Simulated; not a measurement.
Trial structures of NiGe3: starts and ends

All numbers below come from DFT PBE, scalar-relativistic, plane waves, PAW. All cells share a 420 eV cutoff and Γ-centred k meshes spaced at most about 0.3 Å⁻¹ (about 0.25 or finer for metals, 2π included). Collinear spin in cells that started with moments and kept them past the coarse steps, no spin elsewhere.

Each guess was relaxed in cell and atoms at zero pressure, within the symmetry of its start. These are static total energies at zero pressure. Coordination counts Ge atoms around Ni (those within 1.25 times the shortest such distance or 1.15 times the sum of covalent radii, 1.27 where that leaves under three; a plus sign parts nearer from farther groups).

```tsv
guess	made from	start group	V start (Å³/atom)	end group	V end (Å³/atom)	coordination at the end	gap on mesh (eV)	E over the lowest end (meV/atom)
1	MoF3 type	Pm-3m	22.2	Pm-3m (ReO3)	24.4	Ni 6	0	175
2	CuAu3 type	Pm-3m	14.6	Pm-3m (Cu3Au (L1_2))	16.4	Ni 12	0	0
3	GaHg3 type	Fm-3m	17.1	?	?	?	?	?
4	Cu3Pd type	P4/mmm	16.0	P4/mmm	16.4	Ni 12	0	0
```

Guess 3 as it starts:

```
CELL_PARAMETERS angstrom
0.00000 3.24727 3.24727
3.24727 0.00000 3.24727
3.24727 3.24727 0.00000
ATOMIC_POSITIONS crystal
Ni 0.00000 0.00000 0.00000
Ge 0.25000 0.25000 0.25000
Ge 0.75000 0.75000 0.75000
Ge 0.50000 0.50000 0.50000
```

**Question.** Predict the end of this guess and its energy over the lowest end.

**Answer.** It ends in the BiF3 (D0_3) type, space group Fm-3m (No. 225), with a = 6.415 Å, 16.5 Å³/atom and no gap. It lies 13 meV/atom over the lowest end, above guess 2 and below guess 1. Counting Ge atoms around Ni, this end has Ni 8+6 and the lowest (guess 4) has Ni 12.

```
Ni Ge
1.0
     0.00000    3.20738    3.20738
     3.20738    0.00000    3.20738
     3.20738    3.20738    0.00000
Ni Ge
1 3
Direct
  0.00000 0.00000 0.00000
  0.25000 0.25000 0.25000
  0.75000 0.75000 0.75000
  0.50000 0.50000 0.50000
```

Formation energies are uncorrected and refer to the elements' standard structures at the same level.

**Question.** Is the lowest end bound against the elements?

**Answer.** No: its formation energy is +0.27 eV/atom. It can't be a ground state, since the elements alone are lower.

The k mesh leaves some 4 meV/atom of noise in the energy of each metallic cell. Trial moments died out on the coarse mesh in Fm-3m and Pm-3m; another magnetic start might hold. Cells relaxed within their symmetry can be saddle points. A lower structure may well exist outside this small set. Some structure types and database cells were kept out of the candidates from the start, so a known form may be missing.

The two twelve-coordinate ends are indistinguishable in energy and volume, so lowering the symmetry to tetragonal brings no resolvable gain; they may be nearly the same structure. The BiF3-type end lies only slightly higher at almost equal volume, which suggests that the energy depends weakly on how the atoms are ordered once the packing is dense. The ReO3-type end is far less favourable. Its open framework suits a strongly electronegative anion, whereas Ge is close to Ni in electronegativity and gains more from Ge–Ge contacts, which this framework stretches. Its short Ni–Ge bonds evidently don't make up for that loss.

The positive formation energy probably has a related origin. Dense packing replaces the directed sp³ bonds of diamond-type Ge with longer, metallic contacts, and there is too little Ni for d–p bonding to repay the cost. This fits the known Ni–Ge system, where NiGe coexists with elemental Ge at ambient pressure. Because diamond-type Ge is so open, compression should favour these dense cells relative to the elements, but whether it would bind them isn't shown.

Wall-clock times with 4 atoms in the input, where recorded: PBE single point (2 runs), 7 to 7.2 s each; PBE cell relaxation (4 runs), 47 s to 11 min each. They ran on one thread of Arm Neoverse V1. Launch command: `dft run input.yaml --threads 1 --pin off --max-ram 2560MiB --backend cpu --events-out ev --progress --plain --runs-dir out`. The times give a sense of scale, and aren't a controlled comparison. The hosts were shared, and the program was a development build.
